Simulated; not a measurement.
## BaCoSbF: reading a single point

```
Ba F Co Sb
1.0
     4.43289    0.03441    0.02076
     0.03441    4.43106   -0.03845
     0.04575   -0.08472    9.84322
Ba F Co Sb
2 2 2 2
Direct
  0.75830 0.76609 0.33587
  0.25236 0.25385 0.64298
  0.26410 0.74947 0.50115
  0.73549 0.25137 0.50612
  0.25135 0.79298 0.00400
  0.75653 0.28000 0.00183
  0.25829 0.24410 0.15741
  0.78307 0.76960 0.82432
```

The numbers come from plane-wave PAW DFT: PBE, with U_eff = 6.73 eV on Co d (all-electron-ortho-atomic projectors), collinear spin, 420 eV, 4×4×2 (shifted by 0.5, 0.5, 0 steps) k points, gaussian occupations (width 0.0266 eV). Nothing was relaxed.

Magnetic state (reached from a saved solution, and it need not be the lowest): Co5 up, Co6 up.

Forces: The largest is on Co5: 1.35 eV/Å, components (0.19, -1.04, -0.85). It makes 170° with the line to a nearest neighbour, Sb7 at 2.49 Å, pointing away from it.
At the Fermi level: It is a metal, with about 3.5 states/eV a cell as the mean within 0.25 eV of the Fermi level, mostly Sb p (76 %).
Contacts: Co–Sb at 2.49 Å: least valence density 0.45 e/Å³ and ELF 0.38 there. Ba–F at 2.52 Å: least valence density 0.28 e/Å³ and ELF 0.11 there. F–F at 3.02 Å: least valence density 0.05 e/Å³ and ELF 0.02 there. Both are smooth PAW fields, read partly inside the augmentation spheres.
Moments: Co5 +2.02, Co6 +2.03 μB of spin moment in Bader basins; net size 4.00 μB a cell.

Origin: a cell with some sites substituted, so it need not be a known compound. Caveats: another magnetic order, which this cell may not hold, can open a gap; the k mesh is coarse if the cell is a metal.

Timing: the run behind this (8 atoms in its input) took 3.5 min on one thread (processor not recorded). The program was a development build.
